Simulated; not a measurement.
# Mg2Cd3O5: balancing the decomposition

Computed with DFT PBE, scalar-relativistic, plane waves, PAW. Settings: cutoff 420 eV, Γ-centred meshes spaced at most about 0.3 Å⁻¹, and about 0.25 Å⁻¹ or finer for metals (2π included), Gaussian smearing. No spin polarisation.

Formation energies are uncorrected and refer to the elements' standard structures at the same level (O₂ as a molecule).

These are static total energies at zero pressure.

A trial structure of Mg2Cd3O5 (reached from: Mg and Cd ordered on rock salt sites; relaxed: space group R-3m (No. 166), a = 3.214 Å, c = 40.182 Å) has a formation energy of -1.630 eV/atom. At its composition the lowest mixture among the elements and 14 reference phases computed alike (others may be missing) consists of these:

```tsv
phase	source	ΔE_f (eV/atom)
CdO (Fm-3m)	textbook type	-1.010
MgO (Fm-3m)	Materials Project	-2.685
```

Problem. Write the balanced decomposition and find its energy per atom, per formula unit and per mole of formula units.

Solution. Balancing Mg, Cd and O gives Mg2Cd3O5 → 3 CdO + 2 MgO. The left side holds 10 atoms, and the products take 6/10 (CdO) and 4/10 (MgO) of them. The mixture therefore lies at 6/10 × (-1.010) + 4/10 × (-2.685) = -1.680 eV/atom. The reaction energy is -1.680 − (-1.630) = -0.050 eV/atom. Times 10 atoms that is -0.500 eV per Mg2Cd3O5, and times 96.485 it is -48 kJ per mole of Mg2Cd3O5. Decomposition is downhill, so the trial structure is unstable against this mixture.
